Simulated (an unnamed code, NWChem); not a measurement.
# A small benchmark: dipole moment

10 molecules with halogens; the dipole moment in D, computed less measured. Shapes, held fixed at every level: PBE0-D4/def2-TZVP. No vibrational averaging. Dipoles are compared by magnitude; molecules under 1 D, whose direction can flip, are left out. Programs: unnamed code, NWChem 7.3.0. Measured values: NIST CCCBDB.

Levels: A = r2SCAN-D4/def2-TZVPP; B = B3LYP/6-31G* (Cartesian functions); C = B3LYP-D4/def2-TZVPP.

| molecule | measured | A | B | C |
| --- | --- | --- | --- | --- |
| CHFO (formyl fluoride) | 2.02 | +0.02 | -0.05 | +0.07 |
| CH2Br2 (dibromomethane) | 1.43 | +0.10 | +0.20 | +0.06 |
| CH2Cl2 (dichloromethane) | 1.60 | +0.06 | +0.21 | +0.03 |
| CH3Br (bromomethane) | 1.81 | +0.14 | +0.20 | +0.08 |
| CHBrF2 (bromodifluoromethane) | 1.50 | -0.14 | -0.11 | -0.13 |
| CHF3 (trifluoromethane) | 1.65 | -0.15 | -0.26 | -0.08 |
| SiH2Cl2 (dichlorosilane (DCS)) | 1.13 | -0.02 | +0.43 | +0.01 |
| C2F3N (cyanotrifluoromethane) | 1.33 | +0.16 | +0.15 | +0.07 |
| C2H5Cl (chloroethane) | 2.05 | +0.05 | +0.11 | -0.01 |
| C2H5F (SMILES CCF) | 1.96 | -0.13 | -0.26 | -0.09 |

Question: Sum up the errors.

Answer: 
```tsv
level	kind	mean error	mean absolute error	worst case
r2SCAN-D4/def2-TZVPP	meta-GGA	+0.009	0.097	C2F3N
B3LYP/6-31G* (Cartesian functions)	global hybrid	+0.062	0.198	SiH2Cl2
B3LYP-D4/def2-TZVPP	global hybrid	+0.001	0.063	CHBrF2
```

On this set B3LYP-D4/def2-TZVPP has the smallest mean absolute error and B3LYP/6-31G* (Cartesian functions) the largest. No level errs clearly to one side. The levels differ in basis as well as in method. The tabulated value of C2F3N is in doubt (older tables, estimates, or at odds with other calculations) and kept here. Over the 9 molecules whose values aren't doubted the mean absolute errors are A 0.090; B 0.203; C 0.062. The smallest two are near a tie. Relativity is left out for Br. The set is small.

The near-zero mean error of B3LYP/6-31G* comes from cancellation: the chlorides and bromides without fluorine come out too polar, while CHFO, CHBrF2, CHF3 and C2H5F come out not polar enough. Since a D4 correction leaves the electron density untouched, the gap between the two B3LYP levels is a basis-set effect. It is largest for SiH2Cl2, where the error falls from +0.43 to +0.01 D. There the small basis probably gives too little freedom for chlorine lone-pair density to polarise back towards silicon, which exaggerates the Si–Cl bond dipoles. For fluorine the small valence space, without diffuse functions, probably holds too little of the charge drawn from carbon. C2F3N breaks the fluorine pattern in sign, as expected if the CF3 and CN moments oppose each other and a weakened CF3 contribution raises the net dipole. The larger basis still leaves CHBrF2, CHF3 and C2H5F too low with both functionals, so a shared cause such as missing diffuse functions or the common geometries is possible.

Wall-clock times: B3LYP-D4/def2-TZVPP single point in the unnamed code (10 runs, 4 to 8 atoms), 0.55 to 3 s each on 2 to 4 threads; r2SCAN-D4/def2-TZVPP single point in the unnamed code (10 runs, 4 to 8 atoms), 1.1 to 4.2 s each on 2 to 4 threads; PBE0-D4/def2-TZVP vibrational analysis in the unnamed code (10 runs, 4 to 8 atoms), 5.5 to 83 s each on 2 to 4 threads. They ran on various AMD EPYC, Arm Neoverse and Intel Xeon processors (where recorded). The times give a sense of scale, and aren't a controlled comparison. Some hosts were shared with other jobs. The unnamed code was a development build.
